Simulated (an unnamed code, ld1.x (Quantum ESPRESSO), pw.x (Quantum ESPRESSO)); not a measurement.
**Zr (Z = 40): does the RRKJ potential hold in the solid?**

```json
{"Element": "Zr", "Generator": "ld1.x (Quantum ESPRESSO) 7.5", "Type": "norm-conserving RRKJ (Kleinman–Bylander form)", "Functional": "LDA (PW92)", "Relativity": "scalar-relativistic", "Frozen core": "[Kr]", "Valence charge": "4", "Reference configuration": "4d2 5s2 5p0", "Partial waves": "5s (bound): rc 3.25 bohr; 5p (bound, empty): rc 3.35 bohr; 4d (bound): rc 2.05 bohr", "Local potential": "all-electron potential smoothed inside 2.75 bohr (lloc = -1)", "Core correction": "none", "rho0": "0.01"}
```

Crystal test: sc Zr in pw.x 7.5, no spin, 12³ k-points, Fermi–Dirac smearing 0.01 Ry, cutoffs 40/160 Ry. The reference is all-electron LAPW (unnamed code) with the same functional, mesh and smearing; V0 and B0 come from Birch–Murnaghan fits to the pressures at five volumes. Errors are pseudo minus all-electron; Δ is the rms difference of the E(V) curves that follow from these fits, minima aligned, over ±6 % about the mean V0. Mesh and smearing are coarse, so the numbers serve the comparison and aren't converged zero-temperature values; the lattice is a test structure that the element need not adopt.

| V (Å³/atom) | P all-electron (GPa) | P pseudo (GPa) |
| --- | --- | --- |
| 21.818 | 3.91 | -5.27 |
| 22.392 | 1.66 | -6.62 |
| 22.966 | -0.34 | -7.84 |
| 23.540 | -2.13 | -8.95 |
| 24.114 | -3.72 | -9.95 |

All-electron: a0 = 2.838 Å (V0 = 22.86 Å³/atom), B0 = 76.9 GPa.

Pseudopotential: mean pressure error (GPa): -7.60. The pressure does not cross zero within the volumes sampled, so no fit is given. The largest radius (3.35 bohr) exceeds half the bond length (2.69 bohr), so the spheres overlap, which is one possible source of error among others. This is a poor potential for the solid. Note: ghost state, extra bound levels that the all-electron valence spectrum of the same l lacks: s at -2.09 eV. A true bound ghost makes a file unfit for plane-wave use. Atomic configuration tests: 1 of 9 tests not solved or not reliable. The logarithmic derivative shows an extra or strongly shifted pseudo pole above the reference energy (s near -0.15 Ry).

**Question.** At the middle volume, how do free energy and pressure move when the wave cutoff is lowered (ecutrho kept at four times it)?

**Answer.**

```json
{"cutoff (Ry)": "18", "shift of F (meV/atom)": "+822.7", "shift of P (GPa)": "-17.18"}
{"cutoff (Ry)": "24", "shift of F (meV/atom)": "+139.0", "shift of P (GPa)": "-5.20"}
{"cutoff (Ry)": "32", "shift of F (meV/atom)": "+2.8", "shift of P (GPa)": "-0.26"}
```

Input at the middle volume:

```
&control
  calculation='scf', prefix='x', pseudo_dir='./', outdir='./tmp', tstress=.true., disk_io='low'
/
&system
  ibrav=0, nat=1, ntyp=1, ecutwfc=40, ecutrho=160, nbnd=9,
  occupations='smearing', smearing='fd', degauss=0.01
/
&electrons
  conv_thr=1e-09, mixing_beta=0.4, electron_maxstep=70
/
ATOMIC_SPECIES
Zr 1.0 Zr.UPF
CELL_PARAMETERS angstrom
  2.84246496 0.00000000 0.00000000
  0.00000000 2.84246496 0.00000000
  0.00000000 0.00000000 2.84246496
ATOMIC_POSITIONS crystal
Zr 0.0000 0.0000 0.0000
K_POINTS automatic
12 12 12 0 0 0
```

```bash
pw.x < Zr.scf.in > Zr.scf.out
```

Lines of the output:

```
Message from routine setup:
     using ibrav=0 with symmetry is DISCOURAGED, use correct ibrav instead
     lattice parameter (alat)  =       5.3715  a.u.
     unit-cell volume          =     154.9822 (a.u.)^3
     number of electrons       =         4.00
     number of Kohn-Sham states=            9
     kinetic-energy cutoff     =      40.0000  Ry
     charge density cutoff     =     160.0000  Ry
     scf convergence threshold =      1.0E-09
     Exchange-correlation= PW
     number of k points=    84  Fermi-Dirac smearing, width (Ry)=  0.0100
     iteration #  1     ecut=    40.00 Ry     beta= 0.40
     total energy              =      -6.15453279 Ry
     estimated scf accuracy    <       0.00448419 Ry
     iteration #  2     ecut=    40.00 Ry     beta= 0.40
     total energy              =      -6.15584485 Ry
     estimated scf accuracy    <       0.00179714 Ry
     iteration #  3     ecut=    40.00 Ry     beta= 0.40
     negative rho (up, down):  1.425E-06 0.000E+00
     total energy              =      -6.15605357 Ry
     estimated scf accuracy    <       0.00005734 Ry
     iteration #  4     ecut=    40.00 Ry     beta= 0.40
     negative rho (up, down):  6.959E-08 0.000E+00
     total energy              =      -6.15606359 Ry
     estimated scf accuracy    <       0.00000150 Ry
     iteration #  5     ecut=    40.00 Ry     beta= 0.40
     total energy              =      -6.15606425 Ry
     estimated scf accuracy    <       0.00000013 Ry
     iteration #  6     ecut=    40.00 Ry     beta= 0.40
     the Fermi energy is     7.4160 ev
!    total energy              =      -6.15606426 Ry
     estimated scf accuracy    <          1.9E-10 Ry
     smearing contrib. (-TS)   =      -0.00775034 Ry
     The total energy is F=E-TS. E is the sum of the following terms:
     one-electron contribution =       4.36347286 Ry
     hartree contribution      =       0.08698609 Ry
     xc contribution           =      -2.14732979 Ry
     ewald contribution        =      -8.45144308 Ry
     convergence has been achieved in   6 iterations
          total   stress  (Ry/bohr**3)                   (kbar)     P=      -78.37
```

The run at the middle volume (84 k-points, 6 iterations) took about 4.7 s on one core of a shared host (Neoverse-V1, 32 threads, 247 GiB, load 9).
